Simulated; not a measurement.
# RbPd (Fm-3m): convergence with n extra bands

Aim: find how far n extra bands must go before the results for RbPd settle, at PBE. This setting moves, with any that are tied to it; all else stays.

Everything below comes from runs of the program. Logs are shortened: lines on timing, memory, paths and dates and some standing lists are left out, and cuts for length are marked.

### Step 1. The structure

The structure is cubic, space group Fm-3m (No. 225). The conventional cell has a = 6.194 Å, b = 6.194 Å, c = 6.194 Å, α = 90.00°, β = 90.00°, γ = 90.00°. Around Rb (site symmetry m-3m) lie 6 Pd at 3.10 Å. Around Pd (site symmetry m-3m) lie 6 Rb at 3.10 Å.

The cell was built by a generator and needn't be a form met in nature.

### Step 2. With n extra bands 1

File input.yaml:

```yaml
crystal:
  lattice:
    - [0.0, 3.09676194, 3.09676194]
    - [3.09676194, 0.0, 3.09676194]
    - [3.09676194, 3.09676194, 0.0]
  atoms:
    - { symbol: Rb, position: [0.5, 0.5, 0.5] }
    - { symbol: Pd, position: [0.0, 0.0, 0.0] }
hamiltonian:
  xc: pbe
  pseudopotentials: { kind: nc_fr, accuracy: standard }
magnetization:
  noncollinear: true
  spin_orbit: true
kpoints:
  mp_grid: { grid: [6, 6, 6] }
scf:
  occupations: { method: gaussian, width: 0.1 }
  n_extra_bands: 1
output:
  forces: true
  stress: true
  eigenvalues: true
```

Potentials or basis: PseudoDojo standard (PBE files).

Command:

```bash
> dft run input.yaml --threads 2 --pin off --max-ram 5632MiB --backend cpu --events-out ev --progress --plain --runs-dir out
```

It took 11 s on 2 threads of Arm Neoverse V1, shared host; peak memory 0.67 GiB.

What came out:

```
Free energy            : -4421.8818 eV
Pressure               : 3.9 GPa
Band gap on the k mesh : none (metal or under the smearing width)
```

### Step 3. With n extra bands 2

Changes to input.yaml since step 2:

```diff
@@ -18,3 +18,3 @@
   occupations: { method: gaussian, width: 0.1 }
-  n_extra_bands: 1
+  n_extra_bands: 2
 output:
```

Potentials or basis: PseudoDojo standard (PBE files).

Command:

```bash
> dft run input.yaml --threads 2 --pin off --max-ram 5632MiB --backend cpu --events-out ev --progress --plain --runs-dir out
```

Run time: 13 s. Hardware: 2 threads of Arm Neoverse V1, shared host; peak memory 0.67 GiB.

Results:

```
Free energy            : -4421.8818 eV
Pressure               : 3.9 GPa
Band gap on the k mesh : none (metal or under the smearing width)
```

### Step 4. With n extra bands 4

Changes to input.yaml since step 3:

```diff
@@ -18,3 +18,3 @@
   occupations: { method: gaussian, width: 0.1 }
-  n_extra_bands: 2
+  n_extra_bands: 4
 output:
```

Command:

```bash
> dft run input.yaml --threads 2 --pin off --max-ram 5632MiB --backend cpu --events-out ev --progress --plain --runs-dir out
```

Run time: 15 s. Hardware: 2 threads of Arm Neoverse V1, shared host; peak memory 0.68 GiB.

Results:

```
Free energy            : -4421.8818 eV
Pressure               : 3.9 GPa
Band gap on the k mesh : none (metal or under the smearing width)
```

### Step 5. With n extra bands 8

Changes to input.yaml since step 4:

```diff
@@ -18,3 +18,3 @@
   occupations: { method: gaussian, width: 0.1 }
-  n_extra_bands: 4
+  n_extra_bands: 8
 output:
```

Command:

```bash
> dft run input.yaml --threads 2 --pin off --max-ram 5632MiB --backend cpu --events-out ev --progress --plain --runs-dir out
```

Run time: 17 s. Hardware: 2 threads of Arm Neoverse V1, shared host; peak memory 0.69 GiB.

Results (log left out):

* Free energy: -4421.8818 eV
* Pressure: 3.9 GPa
* Band gap on the k mesh: none (metal or under the smearing width)

### Step 6. With n extra bands 16

Changes to input.yaml since step 5:

```diff
@@ -18,3 +18,3 @@
   occupations: { method: gaussian, width: 0.1 }
-  n_extra_bands: 8
+  n_extra_bands: 16
 output:
```

Potentials or basis: PseudoDojo standard (PBE files).

Command:

```bash
> dft run input.yaml --threads 2 --pin off --max-ram 5632MiB --backend cpu --events-out ev --progress --plain --runs-dir out
```

Run time: 19 s. Hardware: 2 threads of Arm Neoverse V1, shared host; peak memory 0.73 GiB.

Results (log left out):

```yaml
Free_energy: -4421.8818 eV
Pressure: 3.9 GPa
Band_gap_on_the_k_mesh: none (metal or under the smearing width)
```

### Step 7. With n extra bands 32

Changes to input.yaml since step 6:

```diff
@@ -18,3 +18,3 @@
   occupations: { method: gaussian, width: 0.1 }
-  n_extra_bands: 16
+  n_extra_bands: 32
 output:
```

Potentials or basis: PseudoDojo standard (PBE files).

Command:

```bash
> dft run input.yaml --threads 2 --pin off --max-ram 5632MiB --backend cpu --events-out ev --progress --plain --runs-dir out
```

Standard output:

```text
Warning: RAYON_NUM_THREADS=2 ignored (pool sized by the plan → 2); use --threads N
scf.n_extra_bands = 32 over 27 filled bands (N_el = 27.0): the run solves 59 bands
Engine: dft, aarch64-unknown-linux-gnu
Pseudopotentials: kind: nc_fr
Pseudopotential: Rb, nc_fr, valence charge 9, recommended cutoff 625.861884 eV (normal), Rb.nc_fr.paw (PseudoDojo's, or run here from an input of PseudoDojo's; its table is named by hamiltonian.pseudopotentials.accuracy)
Pseudopotential: Pd, nc_fr, valence charge 18, recommended cutoff 1115.666836 eV (normal), Pd.nc_fr.paw (PseudoDojo's, or run here from an input of PseudoDojo's; its table is named by hamiltonian.pseudopotentials.accuracy)
Functional definition: PBE
  parameter kappa = 0.804
  parameter beta = 0.06672455060314922
  exchange = pbe_x(kappa = kappa, mu = beta*pi^2/3)
  correlation = pbe_c(beta = beta)
non-collinear run that drives no moment, with spin-orbit: no starting moment large enough to seed its density (crystal.atoms[].spin), no starting occupations that ask for one, no magnetisation constraint and no magnetic field, so the semilocal B_xc is pinned to zero
Crystal: 2 atoms, lattice volume = 59.395 Å³
Basis set: ecut = 1115.666836 eV, 5029 PW (Γ), exchange–correlation on 96×96×96 points (8 copies of the dense FFT grid, shifted against one another)
Bands: 59, of which v1, the nominal top of the filled ones, is band 27 counted from 1 (26 counted from 0)
Symmetry: 48 space group operations + 48 with time reversal
Magnetic group: BNS 225.117 (UNI 1619), of the structure as read, at distance tolerance 3.9e-5 Å
k-points: 16 of 216
Projection manifold: j_resolved (fully-relativistic pseudo-atomic orbitals)
Non-local potential: Rb, projectors of the file, l = 0: 2, l = 1: 4, l = 2: 4
Non-local potential: Pd, projectors of the file, l = 0: 2, l = 1: 4, l = 2: 4
Initial density: superposition of atomic densities (chi_scale 0.1, normalization cell, long waves kept (reshape's long-wave potential 0.00 eV rms))
Initial wavefunctions: pseudopotential atomic-orbital guess
[... 10 lines left out ...]
SCF iter   8: F=—  HF=-4421.881826 eV  |F-HF|=—  |Δ(HF+E_count)|=   1.31e-4  Δρ=5.08e-5  dr2=1.21e-6  dr2_m=0.00e0 (ungated)  ethr=2.30e-7  |M|=0.00e0 ∫|m|=0.00e0 μB  |m|>n=0.0e0 m-floor=0.0e0 τ_xc=0.0e0  β_m=0.99  ⟨swp⟩=2.2  Hψ=1100  notcnv=0  defer=390
SCF iter   9: F=—  HF=-4421.881826 eV  |F-HF|=—  |Δ(HF+E_count)|=   5.29e-7  Δρ=1.76e-5  dr2=2.82e-7  dr2_m=0.00e0 (ungated)  ethr=3.70e-10  |M|=0.00e0 ∫|m|=0.00e0 μB  |m|>n=0.0e0 m-floor=0.0e0 τ_xc=0.0e0  β_m=0.99  ⟨swp⟩=19.6  Hψ=8990  notcnv=0
SCF iter  10: F=-4421.881826 eV  HF=-4421.881826 eV  |F-HF|=3.46e-9  |Δ(HF+E_count)|=   4.98e-8  Δρ=2.30e-6  dr2=4.95e-9  dr2_m=0.00e0 (ungated)  ethr=3.70e-10  |M|=0.00e0 ∫|m|=0.00e0 μB  |m|>n=0.0e0 m-floor=0.0e0 τ_xc=0.0e0  ⟨swp⟩=4.0  Hψ=2057  notcnv=0
SCF 1 converged in 10 iterations: F = -4421.881826 eV  dr2 = 4.95e-9
SCF converged after 10 iterations
Magnetization: |M| = 0.0000 μB,  M = (+0.0000, +0.0000, +0.0000) μB
Absolute magnetization: 0.0000 μB (∫|m|)
  site 0: m = (+0.0000, +0.0000, +0.0000) μB, |m| = 0.0000 μB  (R = 1.28 Å)
  site 1: m = (+0.0000, +0.0000, +0.0000) μB, |m| = 0.0000 μB  (R = 1.28 Å)
Free energy (F): -4421.881826 eV
Harris-Foulkes:  -4421.881826 eV  (|F-HF|=3.46e-9)
Internal energy: -4421.865987 eV  (E = F + TS)
E sigma→0 (E₀):  -4421.873907 eV
Entropy (-TS):   -0.015839 eV (-7.920 meV/atom)
Fermi energy:    8.223571 eV
--- Per-component energies (eV) ---
  E_band       = -373.425499
  E_kinetic    = 1451.221550
  E_local      = -3865.408026  (includes V_loc(G=0)·N_el)
  E_nonlocal   = 1.065064
  E_hartree    = 1330.447496
  E_xc         = -770.186889
  E_vxc        = -621.203512  (∫ρ·V_xc dr)
  E_ewald      = -2569.005183
  E_smearing   = -0.015839  (= −TS)
  E_closure    = -0.000000  (closes the sum)
  Σ components = -4421.881826   (vs F -4421.881826, Δ=0.00e0)
--- Forces (eV/Å), atoms counted from 1 ---
  atom   1  Rb    -0.00000000    -0.00000000     0.00000000
  atom   2  Pd    -0.00000000    -0.00000000     0.00000000
  max |Σ_I F_I| component: 2.84e-23 eV/Å
--- Stress (GPa, compression-positive) ---
        3.918399       0.000000       0.000000
       -0.000000       3.918399       0.000000
        0.000000      -0.000000       3.918399
  P = ⅓ Tr σ = 3.9184 GPa (39.184 kbar)
--- Band table (eV; the first three rows and the last of 16) ---
  k-point 0: bands = ["-74.6490", "-74.6490", "-43.5495", "-43.5495", "-39.1086", "-39.1086", "-39.1086", "-39.1086", "-18.6762", "-18.6762", "-3.2964", "-3.2964", "-2.4108", "-2.4108", "-2.4108", "-2.4108", "5.3972", "5.3972", "6.1843", "6.1843", "6.1843", "6.1843", "6.5818", "6.5818", "6.5818", "6.5818", "6.5940", "6.5940", "14.6212", "14.6212", "14.6212", "14.6212", "14.7088", "14.7088", "16.3942", "16.3942", "16.3971", "16.3971", "16.7807", "16.7807", "16.7807", "16.7807", "16.9446", "16.9446", "16.9446", "16.9446", "21.4355", "21.4355", "24.3557", "24.3557", "24.7148", "24.7148", "24.7148", "24.7148", "27.3950", "27.3950", "27.3950", "27.3950", "27.4891"]
  k-point 1: bands = ["-74.6489", "-74.6489", "-43.5496", "-43.5496", "-39.1089", "-39.1089", "-39.1087", "-39.1087", "-18.6673", "-18.6673", "-3.3579", "-3.3579", "-2.5208", "-2.5208", "-2.4437", "-2.4437", "5.9112", "5.9112", "6.2634", "6.2634", "6.2836", "6.2836", "6.6566", "6.6566", "6.6860", "6.6860", "6.7066", "6.7066", "13.0742", "13.0742", "14.0437", "14.0437", "14.1343", "14.1343", "15.4769", "15.4769", "15.5000", "15.5000", "16.2993", "16.2993", "18.1290", "18.1290", "19.1689", "19.1689", "19.3644", "19.3644", "21.6836", "21.6836", "23.4203", "23.4203", "23.5647", "23.5647", "23.8303", "23.8303", "27.2619", "27.2619", "27.2942", "27.2942", "28.2749"]
  k-point 2: bands = ["-74.6489", "-74.6489", "-43.5497", "-43.5497", "-39.1093", "-39.1093", "-39.1088", "-39.1088", "-18.6493", "-18.6493", "-3.4922", "-3.4922", "-2.7047", "-2.7047", "-2.5081", "-2.5081", "6.4109", "6.4109", "6.4796", "6.4796", "6.8298", "6.8298", "6.9016", "6.9016", "6.9969", "6.9969", "7.2506", "7.2506", "10.9551", "10.9551", "12.6805", "12.6805", "12.8127", "12.8127", "15.9595", "15.9595", "15.9654", "15.9654", "16.1890", "16.1890", "18.7559", "18.7559", "21.0278", "21.0278", "21.1166", "21.1166", "21.2953", "21.2953", "22.1459", "22.1459", "22.3012", "22.3012", "27.0998", "27.0998", "27.3157", "27.3157", "27.4351", "27.4351", "28.2822"]
  k-point 15: bands = ["-74.6489", "-74.6489", "-43.5499", "-43.5499", "-39.1095", "-39.1095", "-39.1092", "-39.1092", "-18.6335", "-18.6335", "-3.5330", "-3.5330", "-2.7422", "-2.7422", "-2.6424", "-2.6424", "6.2089", "6.2089", "6.4636", "6.4636", "6.7420", "6.7420", "6.9394", "6.9394", "7.0606", "7.0606", "8.3945", "8.3945", "11.0818", "11.0818", "11.8267", "11.8267", "12.4648", "12.4648", "15.4750", "15.4750", "16.8428", "16.8428", "17.3576", "17.3576", "18.0136", "18.0136", "19.8101", "19.8101", "22.0885", "22.0885", "22.7861", "22.7861", "22.8743", "22.8743", "23.4908", "23.4908", "24.9096", "24.9096", "25.3870", "25.3870", "26.4546", "26.4546", "28.3995"]
```

It took 23 s on 2 threads of Arm Neoverse V1, shared host; peak memory 0.83 GiB.

Results:

```yaml
Free_energy: -4421.8818 eV
Pressure: 3.9 GPa
Band_gap_on_the_k_mesh: none (metal or under the smearing width)
```

### Step 8. Result

```csv
n extra bands,"energy less the tightest run, at zero smearing (meV/atom)",SCF cycles,CPU time (s),peak memory (GiB)
1,0.00,9,22,0.67
2,0.00,10,26,0.67
4,0.00,10,29,0.68
8,0.00,10,33,0.69
16,0.00,10,37,0.73
32,0.00,10,46,0.83
```

Against the tightest run, the energy stays within 1 meV/atom from 1 on. The tightest run that finished is the yardstick and may itself not be fully converged.
